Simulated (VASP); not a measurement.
CuCl (strained rocksalt), r²SCAN single-point calculation: the unnamed code's output and VASP's

```
Cu Cl
1.0
     0.00000    2.54077    2.54077
     2.44626    0.00000    2.54077
     2.44626    2.54077    0.00000
Cu Cl
1 1
Cartesian
  0.0000 0.0000 0.0000
  2.4463 2.5408 2.5408
```

The unnamed code printed

```
SCF 1 converged in 7 iterations: F = -7715.569129 eV  dr2 = 9.86e-9
  greatest PAW one-centre occupation: 1.000 electrons in one spin orbital (limit 2), on the Cu atom at site 0 (counted from 0), in its partial waves of l = 1
NSCF: frozen V_eff on 6 k-points
SCF converged after 7 iterations
Free energy (F): -7715.569129 eV
Harris-Foulkes:  -7715.569129 eV  (|F-HF|=3.14e-9)
Internal energy: -7715.569129 eV  (E = F + TS)
E sigma→0 (E₀):  -7715.569129 eV
Fermi energy:    10.558523 eV
--- Per-component energies (eV) ---
  E_band       = -465.088247
  E_kinetic    = 463.230926
  E_local      = -5315.237872  (includes V_loc(G=0)·N_el)
  E_nonlocal   = 447.977893
  E_hartree    = 2351.973928
  E_xc         = -185.236092
  E_vxc        = -254.317241  (∫ρ·V_xc dr)
  E_paw        = -2365.713661  (= ΣΔE_a)
  E_vpaw       = -525.567564  (= ΣTr[D̂ρ^β])
  E_aug_tail   = 0.000177  (compensation charges beyond the density's cutoff)
  E_vtau       = 14.880222  (kinetic-family band-sum trace: ∫τ·v_τ [+ j·A + Jᵃ·Aᵃ] dr)
  E_ewald      = -3112.126914
  E_core_change = -0.437515  (= ΣΔE_core)
  E_smearing   = -0.000000  (= −TS)
  E_closure    = -0.000000  (closes the sum)
  Σ components = -7715.569129   (vs F -7715.569129, Δ=0.00e0)
--- Forces (eV/Å), atoms counted from 1 ---
  atom   1  Cu     0.00000000     0.00000000    -0.00000000
  atom   2  Cl     0.00000000     0.00000000     0.00000000
  max |Σ_I F_I| component: 3.94e-31 eV/Å
--- Stress (GPa, compression-positive) ---
        3.658032       0.000000       0.000000
        0.000000       2.629363      -0.000000
        0.000000      -0.000000       2.629363
  P = ⅓ Tr σ = 2.9723 GPa (29.723 kbar)
--- Band table (eV; the first three rows and the last of 59) ---
  k-point 0: bands = ["-104.3888", "-60.2892", "-60.2863", "-60.2863", "-7.9689", "6.3695", "6.5375", "6.5375", "8.6247", "8.6247", "8.6680", "8.6857", "8.7268", "11.5428", "20.0618", "20.0618", "20.2577"]
  k-point 1: bands = ["-104.3888", "-60.2893", "-60.2865", "-60.2864", "-7.8515", "5.5869", "6.1608", "6.2452", "8.6966", "8.7261", "8.7946", "9.0141", "9.0252", "12.3796", "19.0372", "19.8450", "20.1495"]
  k-point 2: bands = ["-104.3887", "-60.2895", "-60.2868", "-60.2865", "-7.5465", "4.0702", "5.6665", "5.7375", "8.8572", "8.8795", "8.9499", "9.6377", "9.7069", "13.7385", "17.7939", "18.4682", "19.0177"]
  k-point 58: bands = ["-104.3887", "-60.2898", "-60.2872", "-60.2872", "-6.8470", "4.0359", "4.0359", "4.1895", "9.0666", "9.0666", "9.1943", "9.2095", "9.3720", "14.5797", "18.1513", "18.1513", "18.3337"]
```

Datasets and cutoffs are each program's own. VASP's cell holds 18 valence electrons and the unnamed code's 26. The unnamed code's stress includes a Pulay correction; VASP's doesn't.

Q: What does VASP give for the same cell and level of theory?

A: gap between bands v and c 0.96 eV; least direct gap 2.16 eV; pressure 3.0 GPa.

From OUTCAR

```
k-points           NKPTS =     59   k-points in BZ     NKDIM =     59   number of bands    NBANDS=     16

   NELECT =      18.0000    total number of electrons

   dimension x,y,z NGX =    28 NGY =   28 NGZ =   28
   dimension x,y,z NGXF=    56 NGYF=   56 NGZF=   56

  energy-cutoff  :      520.00
  volume of cell :       31.58
      direct lattice vectors                 reciprocal lattice vectors
     0.000000000  2.540771928  2.540771928    -0.204394046  0.196790587  0.196790587
     2.446255212  0.000000000  2.540771928     0.204394046 -0.196790587  0.196790587
     2.446255212  2.540771928  0.000000000     0.204394046  0.196790587 -0.196790587

 k-points in reciprocal lattice and weights: KPOINTS created by Atomic Simulation Env
   0.00000000  0.00000000  0.00000000       0.002
   0.12500000  0.00000000  0.00000000       0.016
   0.25000000  0.00000000  0.00000000       0.016
   0.37500000  0.00000000  0.00000000       0.016
   0.50000000  0.00000000  0.00000000       0.008
   0.12500000  0.12500000  0.00000000       0.008
   0.25000000  0.12500000  0.00000000       0.031
   0.37500000  0.12500000  0.00000000       0.031
   ...

 E-fermi :   6.2936

 k-point     1 :       0.0000    0.0000    0.0000
  band No.  band energies     occupation
      1     -12.3334      2.00000
      2       2.0054      2.00000
      3       2.1725      2.00000
      4       2.1725      2.00000
      5       4.2936      2.00000
      6       4.2936      2.00000
      7       4.3278      2.00000
      8       4.3459      2.00000
      9       4.3952      2.00000
     10       7.1734      0.00000
     11      15.9240      0.00000
     12      15.9241      0.00000
     13      16.1234      0.00000
     14      18.8786      0.00000
     15      19.2828      0.00000
     16      19.4890      0.00000

 k-point     2 :       0.1250    0.0000    0.0000
  band No.  band energies     occupation
      1     -12.2164      2.00000
      2       1.2240      2.00000
      3       1.7982      2.00000
      4       1.8824      2.00000
      5       4.3647      2.00000
      6       4.3944      2.00000
      7       4.4621      2.00000
      8       4.6739      2.00000
      9       4.6846      2.00000
     10       8.0102      0.00000
     11      14.8157      0.00000
     12      15.6722      0.00000
     13      15.9957      0.00000
     14      17.3881      0.00000
     15      17.7044      0.00000
     16      19.4452      0.00000

 k-point     3 :       0.2500    0.0000    0.0000
  band No.  band energies     occupation
      1     -11.9126      2.00000
      2      -0.2907      2.00000
      3       1.3058      2.00000
      4       1.3766      2.00000
      5       4.5259      2.00000
      6       4.5483      2.00000
      7       4.6178      2.00000
      8       5.2972      2.00000
      9       5.3658      2.00000
     10       9.3766      0.00000
     11      13.5041      0.00000
     12      14.2358      0.00000
     13      14.8018      0.00000
     14      17.8889      0.00000
     15      17.9471      0.00000
     16      19.0385      0.00000

 k-point     4 :       0.3750    0.0000    0.0000
  band No.  band energies     occupation
      1     -11.5712      2.00000
      2      -1.5038      2.00000
      3       0.9393      2.00000
      4       0.9971      2.00000
      5       4.6922      2.00000
      6       4.6962      2.00000
      7       4.8013      2.00000
      8       5.8178      2.00000
      9       5.9691      2.00000
     10       9.7533      0.00000
     11      12.9943      0.00000
     12      13.3057      0.00000
     13      13.6850      0.00000
     14      19.1024      0.00000
     15      19.4481      0.00000
     16      19.4690      0.00000

 k-point     5 :       0.5000    0.0000    0.0000
  band No.  band energies     occupation
      1     -11.4157      2.00000
      2      -1.9670      2.00000
      3       0.8080      2.00000
      4       0.8610      2.00000
      5       4.7517      2.00000
      6       4.7697      2.00000
      7       4.8963      2.00000
      8       6.0238      2.00000
      9       6.2180      2.00000
     10       9.6043      0.00000
     11      12.5288      0.00000
     12      12.9788      0.00000
     13      13.8170      0.00000
     14      19.9991      0.00000
     15      20.2026      0.00000
     16      20.5831      0.00000

 k-point     6 :       0.1250    0.1250    0.0000
  band No.  band energies     occupation
      1     -12.1854      2.00000
      2       1.0968      2.00000
      3       1.7259      2.00000
      4       1.9237      2.00000
      5       4.2268      2.00000
      6       4.3624      2.00000
      7       4.5102      2.00000
      8       4.5902      2.00000
      9       4.8072      2.00000
     10       8.2847      0.00000
     11      14.9014      0.00000
     12      15.1635      0.00000
     13      15.9153      0.00000
     14      15.9893      0.00000
     15      19.5428      0.00000
     16      20.6138      0.00000

 ...

  Total        0.7325194      0.5171575      0.5171575      0.0000000      0.0000000     -0.0000000
  in kB       37.1592180     26.2343471     26.2343471      0.0000000      0.0000000     -0.0000000
  external PRESSURE =      29.8759707 kB  Pullay stress =       0.0000000 kB

 POSITION                                       TOTAL-FORCE (eV/Angst)
 -----------------------------------------------------------------------------------
      0.00000      0.00000      0.00000         0.000000      0.000000      0.000000
      2.44626      2.54077      2.54077         0.000000      0.000000      0.000000
 -----------------------------------------------------------------------------------
    total drift:                                0.000000      0.000000      0.000000

  FREE ENERGIE OF THE ION-ELECTRON SYSTEM (eV)
  ---------------------------------------------------
  free  energy   TOTEN  =       -17.6770039064 eV

  energy  without entropy=      -17.6770039064  energy(sigma->0) =      -17.67700391
```

The r2SCAN single point behind this (2 atoms in its input) needed 2 min on one MPI rank of Intel Xeon Platinum 8488C. Command: `mpirun -np 1 vasp_std`. The host was shared with other jobs.
